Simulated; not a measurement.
input.yaml

```yaml
crystal:
  lattice:
    - [0.0, 2.4377993968, 2.4377993968]
    - [2.4377993968, 0.0, 2.4377993968]
    - [2.4377993968, 2.4377993968, 0.0]
  atoms:
    - { symbol: Fe, position: [0.125, 0.125, 0.125] }
    - { symbol: Fe, position: [0.875, 0.875, 0.875] }
hamiltonian:
  xc: pbe
  pseudopotentials:
    kind: paw
    paw:
      Fe: "pseudopotentials/Fe.paw"
basis:
  ecutwfc: 420
  fft_grid_basis: typed
kpoints:
  mp_grid: { grid: [18, 18, 18], shift: [0, 0, 0] }
magnetization:
  spin_polarized: false
scf:
  occupations: { method: fermi_dirac, width: 0.1 }
```

Output

```
Engine: dft, x86_64-unknown-linux-gnu
Pseudopotentials: kind: paw
Pseudopotential: Fe, paw, valence charge 16, recommended cutoff 420 eV (normal) 
Functional definition: PBE
  parameter kappa = 0.804
  parameter beta = 0.06672455060314922
  exchange = pbe_x(kappa = kappa, mu = beta*pi^2/3)
  correlation = pbe_c(beta = beta)
Crystal: 2 atoms, lattice volume = 28.975 Å³
Basis set: ecut = 420 eV, 537 PW (Γ)
Bands: 20, of which v1, the nominal top of the filled ones, is band 16 counted from 1 (15 counted from 0)
Symmetry: 48 space group operations
Space group: Fd-3m (ITA 227), of the structure as read, at distance tolerance 3.1e-5 Å
k-points: 195 of 5832
Non-local potential: Fe, projectors of the file, l = 0: 3, l = 1: 2, l = 2: 3, l = 3: 1
PAW form: soft (Blöchl's): semilocal exchange-correlation on the pseudo side does not see the compensation charge
PAW one-centre angular grid: Fe, 590 points (default); XC on 64 Gauss nodes
Initial density: superposition of atomic densities (neutral atoms: chi_scale 0, normalization atom), corrected by the library's trained network
Initial wavefunctions: pseudopotential atomic-orbital guess
Functional: x = pbe(κ = 0.804, μ = 0.2195149727645171), c = pbe(β = 0.06672455060314922)
SCF iter   1: F=—  HF=-8958.470383 eV  |F-HF|=—  |Δ(HF+E_count)|=         —  Δρ=1.32e-2  dr2=3.27e-2  ethr=1.77e-3  ⟨swp⟩=4.0  Hψ=14847  notcnv=0
SCF iter   2: F=—  HF=-8958.465839 eV  |F-HF|=—  |Δ(HF+E_count)|=   4.54e-3  Δρ=4.68e-3  dr2=4.43e-3  ethr=1.02e-4  ⟨swp⟩=2.0  Hψ=5884  notcnv=0
SCF iter   3: F=—  HF=-8958.465084 eV  |F-HF|=—  |Δ(HF+E_count)|=   7.56e-4  Δρ=1.41e-3  dr2=6.64e-4  ethr=1.38e-5  ⟨swp⟩=2.2  Hψ=5138  notcnv=0
SCF iter   4: F=—  HF=-8958.465033 eV  |F-HF|=—  |Δ(HF+E_count)|=   5.08e-5  Δρ=5.41e-4  dr2=5.79e-5  ethr=2.08e-6  ⟨swp⟩=2.0  Hψ=5474  notcnv=0
SCF iter   5: F=—  HF=-8958.465027 eV  |F-HF|=—  |Δ(HF+E_count)|=   6.09e-6  Δρ=1.04e-4  dr2=4.07e-6  ethr=1.81e-7  ⟨swp⟩=2.0  Hψ=7073  notcnv=0
SCF iter   6: F=—  HF=-8958.465027 eV  |F-HF|=—  |Δ(HF+E_count)|=   5.97e-7  Δρ=4.30e-5  dr2=4.69e-7  ethr=1.27e-8  ⟨swp⟩=1.1  Hψ=4003  notcnv=0
SCF iter   7: F=-8958.465027 eV  HF=-8958.465027 eV  |F-HF|=3.97e-10  |Δ(HF+E_count)|=   7.33e-8  Δρ=9.22e-6  dr2=1.61e-8  ethr=3.13e-10  ⟨swp⟩=2.9  Hψ=8926  notcnv=0
SCF 1 converged in 7 iterations: F = -8958.465027 eV  dr2 = 1.61e-8
SCF converged after 7 iterations
Free energy (F): -8958.465027 eV
Harris-Foulkes:  -8958.465027 eV  (|F-HF|=3.97e-10)
Internal energy: -8958.381319 eV  (E = F + TS)
E sigma→0 (E₀):  -8958.423173 eV
Entropy (-TS):   -0.083709 eV (-41.854 meV/atom)
Fermi energy:    13.553431 eV
--- Per-component energies (eV) ---
  E_band       = -584.916495
  E_kinetic    = 712.329737
  E_local      = -5299.027107  (includes V_loc(G=0)·N_el)
  E_nonlocal   = 433.896298
  E_hartree    = 2237.059013
  E_xc         = -235.636196
  E_vxc        = -303.388514  (∫ρ·V_xc dr)
  E_paw        = -2734.191372  (= ΣΔE_a)
  E_vpaw       = -602.856872  (= ΣTr[D̂ρ^β])
  E_aug_tail   = 0.001569  (compensation charges beyond the density's cutoff)
  E_ewald      = -4072.813260
  E_smearing   = -0.083709  (= −TS)
  E_closure    = 0.000000  (closes the sum)
  Σ components = -8958.465027   (vs F -8958.465027, Δ=0.00e0)
```

Launched by

```sh
dft run input.yaml --threads 1 --pin off --max-ram 3584MiB --backend cpu --events-out ev --progress --plain --runs-dir out
```

On 1 thread of Intel(R) Xeon(R) Platinum 8259CL CPU @ 2.50GHz (Skylake/Cascade Lake) (shared host) this took about 7.8 s of wall time and 7.5 s of CPU time.
